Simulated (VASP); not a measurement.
# GaAs (Amm2) in VASP: further runs, part 2 of 2

VASP 6.6.1. Earlier steps stand in the parts before.

## Step 4: Relaxation of cell and atoms, PBE+D3(BJ)

INCAR reads:

```
PREC = Accurate
ENCUT = 600
EDIFF = 1E-6
ISMEAR = -1
SIGMA = 0.05
LREAL = False
LASPH = True
NELM = 60
ALGO = Normal
ISIF = 3
LWAVE = False
LCHARG = False
GGA = PE
IVDW = 12
IBRION = 2
NSW = 60
EDIFFG = -0.01
```

KPOINTS reads:

```
regular mesh
0
Gamma
  5 8 8
```

POSCAR reads:

```
GaAs
1.0
    5.4563277200      0.0000000000      0.0000000000
    0.0000000000      2.4542578700      2.0771624700
    0.0000000000     -2.4542578700      2.0771624700
Ga As
1 1
Direct
    0.0000000000      0.1380064600      0.1380064600
    0.0000000000      0.6942999900      0.6942999900
```

Potentials or basis: VASP PAW PBE potentials, release 64 (Ga_d, As).

Launch:

```bash
cat potpaw_PBE.64/Ga_d/POTCAR potpaw_PBE.64/As/POTCAR > POTCAR
mpirun -np 1 vasp_std > vasp.out
```

OUTCAR:

```text
PREC = Accurate
   ENCUT = 600
   EDIFF = 1E-6
   ISMEAR = -1
   LREAL = False
   LASPH = True
   NELM = 60
   ISIF = 3
   GGA = PE
   IVDW = 12
   IBRION = 2
   NSW = 60
   EDIFFG = -0.01
 IVDW          = 12

 ion  position               nearest neighbor table
   1  0.000  0.138  0.138-   2 1.84   2 2.31   2 2.47   2 2.47
   2  0.000  0.694  0.694-   1 1.84   1 2.31   1 2.47   1 2.47

  LATTYP: Found a base centered orthorhombic cell.
 ALAT       =     4.1543249400
 B/A-ratio  =     1.1815435265
 C/A-ratio  =     1.3134089891

  Lattice vectors:

 A1 = (   0.0000000000,   2.4542578700,   2.0771624700)
 A2 = (   0.0000000000,  -2.4542578700,   2.0771624700)
 A3 = (   5.4563277200,   0.0000000000,   0.0000000000)

Analysis of symmetry for initial positions (statically):
=====================================================================
 Subroutine PRICEL returns:
 Original cell was already a primitive cell.

 Routine SETGRP: Setting up the symmetry group for a
 base centered orthorhombic supercell.

 Subroutine GETGRP returns: Found  4 space group operations
 (whereof  4 operations were pure point group operations)
 out of a pool of  8 trial point group operations.

The static configuration has the point symmetry C_2v.

Analysis of symmetry for dynamics (positions and initial velocities):
=====================================================================
 Subroutine PRICEL returns:
 Original cell was already a primitive cell.

 Routine SETGRP: Setting up the symmetry group for a
 base centered orthorhombic supercell.

 Subroutine GETGRP returns: Found  4 space group operations
 (whereof  4 operations were pure point group operations)
 out of a pool of  8 trial point group operations.

The dynamic configuration has the point symmetry C_2v.

 Subroutine INISYM returns: Found  4 space group operations
 (whereof  4 operations are pure point group operations),
 and found     1 'primitive' translations

----------------------------------------------------------------------------------------

                                     Primitive cell

  volume of cell :      55.6315

  direct lattice vectors                    reciprocal lattice vectors
[... 132 lines left out ...]
  ext. energy  EPLUGINS =         0.00000000
  ---------------------------------------------------
  free energy    TOTEN  =        -3.38584132 eV

  energy without entropy =       -3.38045804  energy(sigma->0) =       -3.38314968

------------------------ aborting loop because EDIFF is reached ----------------------------------------

 Edisp (eV)   -0.48589

 E8    (eV) :    -0.2101
[... 105 lines left out ...]
  FREE ENERGIE OF THE ION-ELECTRON SYSTEM (eV)
  ---------------------------------------------------
  free  energy   TOTEN  =        -4.6397823951 eV

  energy  without entropy=       -4.6327000652  energy(sigma->0) =       -4.63624123

 E-fermi :  -0.6173     XC(G=0):  -6.3947

 val. band max:       -0.6529055298   @ k =   0.2000  -0.3750   0.3750
 cond. band min:      -0.5359915597   @ k =   0.2000   0.5000   0.5000
 fundamental gap:      0.1169139701
 Fermi energy:        -0.6172683069

 k-point     1 :       0.0000    0.0000    0.0000
  band No.  band energies     occupation
      1     -15.8501      2.00000
      2     -15.6760      2.00000
      3     -15.6624      2.00000
      4     -15.6612      2.00000
      5     -15.6467      2.00000
      6     -11.5646      2.00000
      7      -2.8046      2.00000
      8      -1.8621      2.00000
      9      -1.7341      2.00000
     10      -1.1745      1.99997
     11       2.0202      0.00000
     12       3.3415      0.00000
     13       5.3134      0.00000
[... 356 lines left out ...]
      2     -15.6664      2.00000
      3     -15.6638      2.00000
      4     -15.6588      2.00000
      5     -15.6481      2.00000
      6     -11.0005      2.00000
      7      -5.7248      2.00000
      8      -2.3528      2.00000
      9      -1.6279      2.00000
     10       0.6424      0.00000
     11       2.1502      0.00000
     12       3.7514      0.00000
     13       6.1795      0.00000

 [... further k-points ...]

[... ionic steps 4 to 36 ...]

--------------------------------------- Ionic step       37  -------------------------------------------

 number of electron      18.0000007 magnetization

------------------------ aborting loop because EDIFF is reached ----------------------------------------
[... 75 lines left out ...]
--------------------------------------- Ionic step       39  -------------------------------------------

 number of electron      18.0000007 magnetization

 Free energy of the ion-electron system (eV)
  ---------------------------------------------------
  ext. energy  EPLUGINS =         0.00000000
  ---------------------------------------------------
  free energy    TOTEN  =        -7.25674169 eV

  energy without entropy =       -7.25526148  energy(sigma->0) =       -7.25600159

 E-fermi :   1.8981     XC(G=0):  -7.9874

 val. band max:        1.7371638566   @ k =   0.0000   0.5000   0.5000
 cond. band min:       1.9550715057   @ k =   0.0000  -0.3750   0.2500
 fundamental gap:      0.2179076491
 Fermi energy:         1.8980767905

 k-point     1 :       0.0000    0.0000    0.0000
  band No.  band energies     occupation
      1     -13.7391      2.00000
      2     -13.6258      2.00000
      3     -13.6255      2.00000
      4     -13.5662      2.00000
      5     -13.5655      2.00000
      6     -10.3698      2.00000
      7       0.1561      2.00000
      8       0.2968      2.00000
      9       0.4810      2.00000
     10       1.1556      2.00000
     11       5.4843      0.00000
     12       5.6336      0.00000
     13       5.7316      0.00000
[... 401 lines left out ...]
  FREE ENERGIE OF THE ION-ELECTRON SYSTEM (eV)
  ---------------------------------------------------
  free  energy   TOTEN  =        -7.7042618350 eV

  energy  without entropy=       -7.7027816286  energy(sigma->0) =       -7.70352173

 reached required accuracy - stopping structural energy minimisation
```

OSZICAR:

```text
N       E                     dE             d eps       ncg     rms          rms(c)
DAV:   1     0.978055320653E+02    0.97806E+02   -0.86549E+03  1638   0.196E+03
DAV:   2     0.405298741504E+01   -0.93753E+02   -0.89678E+02  1856   0.345E+02
DAV:   3    -0.372823597156E+01   -0.77812E+01   -0.76595E+01  1998   0.864E+01
[... 397 lines left out ...]
DAV:   1    -0.725692922975E+01   -0.72128E-03   -0.30506E-03  1983   0.870E-01    0.759E-02
DAV:   2    -0.725678941636E+01    0.13981E-03   -0.33495E-04  2073   0.362E-01    0.363E-02
DAV:   3    -0.725674519514E+01    0.44221E-04   -0.76409E-05  2173   0.132E-01    0.771E-03
DAV:   4    -0.725674215892E+01    0.30362E-05   -0.97065E-06  1853   0.418E-02    0.291E-03
DAV:   5    -0.725674168980E+01    0.46912E-06   -0.91553E-07  1072   0.112E-02
  39 F= -.77042618E+01 E0= -.77035217E+01  d E =-.142618E-04
```

Run time: 8.3 min. Hardware: 1 thread of Intel Xeon 6975P-C (Granite Rapids), shared host; peak memory 0.23 GiB.

Results:

```
Free energy                            : -7.7043 eV
Relaxed volume                         : 31.02 Å³/atom
Relaxed cell                           : a = 4.341 Å, b = 4.041 Å, c = 4.041 Å, α = 61.09°, β = 90.00°, γ = 90.00°
Space group after relaxing (to 0.05 Å) : Amm2 (No. 38)
Energy gained by relaxing              : 1916.3 meV/atom
Ionic steps                            : 39
Pressure after relaxing                : 0.0 GPa
Band gap on the k mesh                 : none (metal or under the smearing width)
Dispersion energy per atom             : -0.224 eV
```

Forces in eV/Å, atoms in the order of the input:
```
Ga   0.000  0.000  0.003
As   0.000  0.000 -0.003
```

Step by step:
```tsv
step	energy change (eV)	largest force (eV/Å)	pressure (GPa)	volume (Å³)
1	0.0000	12.6120	37.39	55.63
2	-0.4708	8.5607	3.12	114.79
3	-0.7681	7.9027	3.05	111.28
4	6.0815	0.2597	-22.11	152.56
5	-1.2334	0.1959	-7.57	124.48
6	-1.6016	0.9270	-5.38	119.71
7	-1.6826	1.8608	-3.69	116.54
8	-2.6124	1.9276	-3.26	98.21
9	0.3551	6.6955	52.81	52.81
10	-2.7503	3.1768	-1.81	91.50
11	-3.5234	2.0531	4.43	70.83
12	-3.4313	2.1737	7.33	67.44
13	-3.6325	0.1049	4.68	69.43
14	-3.7474	0.0508	1.02	72.93
15	-3.7621	0.1155	-1.16	75.85
16	-3.7646	0.1002	-0.47	74.98
17	-3.7646	0.1008	-0.58	75.10
18	-3.7730	0.1775	-0.52	74.71
19	-3.7811	0.4030	-0.32	73.53
20	-3.7867	0.2605	-0.25	72.90
21	-3.7907	0.0219	-0.11	71.92
22	-3.7907	0.0164	-0.02	71.78
23	-3.7940	0.0864	-0.20	71.73
24	-3.7964	0.2375	-0.49	71.61
25	-3.7985	0.1967	-0.53	71.34
26	-3.8034	0.0771	-0.66	70.55
27	-3.8069	0.1504	-0.92	68.94
28	-3.8118	0.1938	-0.57	67.79
29	-3.8161	0.2955	0.35	65.30
30	-3.8223	0.2237	0.37	64.38
31	-3.8315	0.0062	0.40	61.66
32	-3.8316	0.0074	0.42	61.50
33	-3.8321	0.0612	-0.17	62.07
34	-3.8323	0.0392	-0.01	61.89
35	-3.8324	0.0206	0.00	61.92
36	-3.8325	0.0132	0.00	61.98
37	-3.8325	0.0017	0.03	61.99
38	-3.8325	0.0011	0.04	61.99
39	-3.8325	0.0029	0.00	62.05
```

Final structure:
```yaml
crystal:
  lattice:
    - [4.34138, 0.00000, 0.00000]
    - [0.00000, 2.05341, 3.47998]
    - [0.00000, -2.05341, 3.47998]
  atoms:
    - { symbol: Ga, position: [0.00000, 0.24821, 0.24821] }
    - { symbol: As, position: [0.00000, 0.58410, 0.58410] }
```

## Step 5: The runs side by side

```csv
level,gap on the mesh (eV),pressure (GPa),relaxed volume (Å³/atom)
PBE+D2,none,0.0,30.09
PBE+D3,none,0.0,31.68
PBE+D3(BJ),none,0.0,31.02
```

Alike in all rows: task relaxation of cell and atoms; potentials or basis VASP PAW PBE potentials, release 64 (Ga_d, As); no spin polarisation; cell relaxed; k mesh 5 × 8 × 8; cutoff (eV) 600; smearing fermi-dirac 0.05 eV.

Caveats: atom-pairwise D2, TS and ULG terms overbind metals (some runs).

Absolute energies hang on the potentials; compare differences alone.
